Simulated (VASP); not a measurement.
# Which phase of C is lowest?

Which of 3 structures of C is lowest in energy, and does the functional change the order? Phases are named by their space groups. The structure below is that of the R-3m phase.

Main program and level: VASP 6.6.1; LDA; plane waves and PAW (C), in the first sound run; inputs show where later runs differ.

Report form: the programs' logs are mostly left out.

The database entry behind the starting cell is an old determination (1942), so it need not match the best structure at ambient conditions.

## (1) Set-up

It takes space group R-3m (No. 166, trigonal). The conventional cell has a = 2.456 Å, b = 2.456 Å, c = 10.041 Å, α = 90.00°, β = 90.00°, γ = 120.00°. C has 3 C at 1.42 Å nearest.

## (2) Relax the crystal, LDA

One member in full, the R-3m phase: cell and atoms relax with the symmetry of the start.

This step took 2 runs in a row; the last is shown.

Level: LDA; plane waves and PAW (C).

Contents of INCAR:

```
SYSTEM = C
PREC = Accurate
ENCUT = 520
EDIFF = 1E-07
NELM = 120
ISMEAR = 0
SIGMA = 0.02
LREAL = .FALSE.
ALGO = Normal
GGA = CA
NBANDS = 10
LASPH = .TRUE.
LORBIT = 11
LWAVE = .FALSE.
LCHARG = .FALSE.
KPAR = 4
IBRION = 2
NSW = 60
ISIF = 3
EDIFFG = -0.01
POTIM = 0.4
```

Contents of POSCAR:

```
C
1.0
    1.2235899484      0.7064399824      3.3094447224
   -1.2235899484      0.7064399824      3.3094447224
    0.0000000000     -1.4128799648      3.3094447224
C
2
Direct
    0.1665870970      0.1665870970      0.1665870970
    0.8334129030      0.8334129030      0.8334129030
```

Contents of KPOINTS:

```
Automatic mesh
0
Gamma
11 11 11
0 0 0
```

Potentials, in the order of the species: C (LDA family, release 64).

On the command line:

```
mpirun -np 4 vasp_std
```

Elapsed: 5 s, on 4 MPI ranks of Intel Xeon 6975P-C (Granite Rapids), shared host; peak memory 0.52 GiB; 16 s of CPU time.

Read from the output:

| Item | Value |
| --- | --- |
| energy(sigma→0) of the program | -20.2248 eV |
| stress, compression positive | xx, yy, zz 0.05, 0.05, 0.04 GPa |
| volume | 17.164 Å³ |
| ionic steps | 1 |

## (3) Energy at another level, r2SCAN

The relaxed cell is held, and its energy is taken at another level.

Level: r2SCAN; plane waves and PAW (C).

Contents of INCAR:

```
SYSTEM = C
PREC = Accurate
ENCUT = 520
EDIFF = 1E-06
NELM = 100
ISMEAR = 0
SIGMA = 0.02
LREAL = .FALSE.
ALGO = Normal
METAGGA = R2SCAN
LASPH = .TRUE.
NBANDS = 10
LORBIT = 11
LWAVE = .FALSE.
LCHARG = .FALSE.
KPAR = 4
```

POSCAR is that of step 2.

KPOINTS is that of step 2.

On the command line:

```
mpirun -np 4 vasp_std
```

Elapsed: 19 s, on 4 MPI ranks; peak memory 0.61 GiB; 75 s of CPU time.

Read from the output:

* energy(sigma→0) of the program: -37.8308 eV
* stress, compression positive: xx, yy, zz 4.55, 4.55, 1.92 GPa

The run ends at a pressure of 3.67 GPa, with forces up to 0.020 eV/Å.

## (4) Energy at another level, r2SCAN+rVV10

Level: r2SCAN with rVV10; plane waves and PAW (C).

Changes to INCAR since step 3:

```diff
@@ -10,2 +10,6 @@
 METAGGA = R2SCAN
+LUSE_VDW = .TRUE.
+IVDW_NL = 2
+BPARAM = 11.95
+CPARAM = 0.0093
 LASPH = .TRUE.
```

POSCAR is that of step 3.

KPOINTS is that of step 3.

On the command line:

```
mpirun -np 4 vasp_std
```

Elapsed: 37 s, on 4 MPI ranks; peak memory 0.98 GiB.

This run gave:

```
energy(sigma→0) of the program : -37.6764 eV
stress, compression positive   : xx, yy, zz 4.50, 4.50, 0.10 GPa
```

The run ends at a pressure of 3.03 GPa, with forces up to 0.021 eV/Å.

## (5) The whole series

Notes on database entries: that of R-3m C is an old determination (1942).

Hybrid runs start from orbitals of a short LDA run, not shown.

Runs beyond LDA use the data sets made with LDA; this shifts their levels slightly, and their total energies have another zero.

The other members went through these steps as far as the tables show, with one cutoff; 14 runs are not shown. The session took 0.22 core hours (wall time by ranks) on a shared machine.

Gaps are left out of the table: they were read on meshes alone, which can miss band edges, and a phase here has under a picked 1.5 eV.

Energies from the Fd-3m phase; other levels are single points on the cells relaxed at LDA.

| phase | atoms | space group at the start | space group relaxed | volume (Å³/f.u.) | energy, LDA (meV/f.u.) | energy, r2SCAN (meV/f.u.) | energy, r2SCAN+rVV10 (meV/f.u.) |
| --- | --- | --- | --- | --- | --- | --- | --- |
| Fd-3m | 2 | 227 | 227 | 5.5 | 0.0 | 0.0 | 0.0 |
| R-3m | 2 | 166 | 166 | 8.6 | 10.4 | -110.8 | -71.2 |
| P6_3/mmc | 4 | 194 | 194 | 5.5 | 25.0 | 27.4 | 27.5 |

## (6) Results

```json
{
 "lowest at LDA": "Fd-3m, 10.4 meV/f.u. under R-3m",
 "lowest at r2SCAN": "R-3m, 110.8 meV/f.u. under Fd-3m",
 "lowest at r2SCAN+rVV10": "R-3m, 71.2 meV/f.u. under Fd-3m"
}
```

**Reading.** The single points sit under pressure or tension of up to 10.0 GPa in size, which can shift small margins between phases of unlike volume. The levels disagree on the lowest phase: Fd-3m and R-3m. Meshes were set by a spacing in reciprocal space, rounded up for each cell and run, and were not tested; margins of about 10 meV per atom that involve metallic or gapless phases need denser ones. Dielectric columns are linear response at the first level, on meshes of their own. Only the first level is at its own zero pressure; the others are single points under whatever pressure they find in these cells, which can shift small differences. Vibrations, surfaces and strain are left out.

[Lines on the potential files, build, host, timing and source positions are cut from VASP's logs without a mark.]

[Logs are printed without paths, hosts, clocks, repeated set-up lines and the standing remarks that a program may print on its own settings, such as how far it seeks lower states.]

[Hosts, paths, dates, database ids (printed as entryN), source tags and the programs' standing remarks are cut or masked in the printed files.]

[In band tables of VASP the shares of atoms and orbitals are scaled to a sum of 1 inside the atoms' spheres.]
